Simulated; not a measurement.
AlGa2Sb3 (P3m1) at 2 levels of theory

One geometry, relaxed with PBE; plane waves with PAW potentials, scalar-relativistic. No spin polarisation. Gaps are the least over mesh and band path; pressure is positive in compression.

```xyz
6
Lattice="4.3974 0.0000 0.0000 -2.1987 3.8083 0.0000 0.0000 0.0000 10.7671" Properties=species:S:1:pos:R:3 pbc="T T T"
Al    0.0000    2.5388    4.4827
Ga    0.0000    0.0000    8.0799
Ga    2.1987    1.2694    0.8934
Sb    0.0000    0.0000   -0.0001
Sb    0.0000    2.5388    7.1811
Sb    2.1987    1.2694    3.5890
```

```tsv
level	cutoff (eV)	k mesh	gap (eV)	pressure (GPa)
PBE	420	12×12×4	0.06	0.0
```

**Question.** What comes out on the same cell with PBEsol?

**Answer.**
```tsv
level	cutoff (eV)	k mesh	gap (eV)	pressure (GPa)
PBEsol	420	12×12×4	0.03	-2.1
```

Spin-orbit coupling matters for the bands of heavy elements and is left out.

The cell was found from a structure generator's guess, not taken from experiment.

Wall-clock times with 6 atoms in the input, where recorded: PBE cell relaxation, 4 min; PBEsol single point, 4.8 min; PBE single point, 4.9 min. They ran on one thread of Intel Xeon at 2.7 GHz. The times give a sense of scale, and aren't a controlled comparison. The hosts were shared, and the program was a development build.
